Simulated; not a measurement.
## Structure relaxation of CaInAu

All numbers below come from DFT PBEsol, scalar-relativistic, plane waves, PAW. Cutoff 420 eV, Γ-centred k mesh, Gaussian smearing, no spin polarisation in the final step.

The start puts CaInAu on the sites of a reported LiBeAs cell (P4/nmm, No. 129), with Ca in place of Li, In in place of Be, Au in place of As, at a guessed volume.

```yaml
crystal:
  lattice:
    - [4.46844, 0.00000, 0.00000]
    - [0.00000, 4.46844, 0.00000]
    - [0.00000, 0.00000, 7.41243]
  atoms:
    - { symbol: Ca, position: [0.00000, 0.50000, 0.35300] }
    - { symbol: Ca, position: [0.50000, 0.00000, 0.64700] }
    - { symbol: In, position: [0.00000, 0.00000, 0.00000] }
    - { symbol: In, position: [0.50000, 0.50000, 0.00000] }
    - { symbol: Au, position: [0.00000, 0.50000, 0.77830] }
    - { symbol: Au, position: [0.50000, 0.00000, 0.22170] }
```

Cell and atoms relax at zero pressure; the relaxation can't lower the symmetry of the start. After a coarse first stage the cell is made exact in the group found at 0.06 Å.

Energies over the elements count from the elements' standard structures at the same level, with no empirical corrections.

Q: Which crystal results?

A: It keeps P4/nmm (No. 129). The result has the matlockite structure. Conventional cell: a = 4.399 Å, c = 7.480 Å. Ca has 1 Au at 3.01 Å, 4 Au at 3.21 Å, 4 In at 3.43 Å and 4 Ca at 3.83 Å (next Ca at 4.40 Å); around In lie 4 Au at 2.87 Å, 4 In at 3.11 Å and 4 Ca at 3.43 Å; Au has 4 In at 2.87 Å, 1 Ca at 3.01 Å and 4 Ca at 3.21 Å.

```cif
data_structure
_symmetry_space_group_name_H-M 'P4/nmm:1'
_symmetry_Int_Tables_number 129
_cell_length_a 4.3992
_cell_length_b 4.3992
_cell_length_c 7.4797
_cell_angle_alpha 90.000
_cell_angle_beta 90.000
_cell_angle_gamma 90.000
_cell_volume 144.76
loop_
_atom_site_label
_atom_site_type_symbol
_atom_site_symmetry_multiplicity
_atom_site_Wyckoff_symbol
_atom_site_fract_x
_atom_site_fract_y
_atom_site_fract_z
_atom_site_occupancy
Ca1 Ca 2 c 0.00000 0.50000 0.35110 1
In1 In 2 a 0.00000 0.00000 0.00000 1
Au1 Au 2 c 0.00000 0.50000 0.75320 1
```

Q: What are its volume, energy, density and gap?

A: The volume per atom is 24.13 Å³ and the density is 8.07 g/cm³. The energy over the elements is -0.59 eV/atom and the gap on the 10×10×6 mesh is 0 eV (a metal).

The final run used a 10×10×6 mesh on its 6-atom cell and 0.10 eV smearing. For metals, differences of a few meV/atom aren't resolved. Spin–orbit coupling is left out. A structure relaxed within its symmetry needn't be a true minimum.

Cost: 3 runs of about 7.1 core-minutes in all, on Oxide Virtual Turin-like Processor (Zen 5) (shared hosts).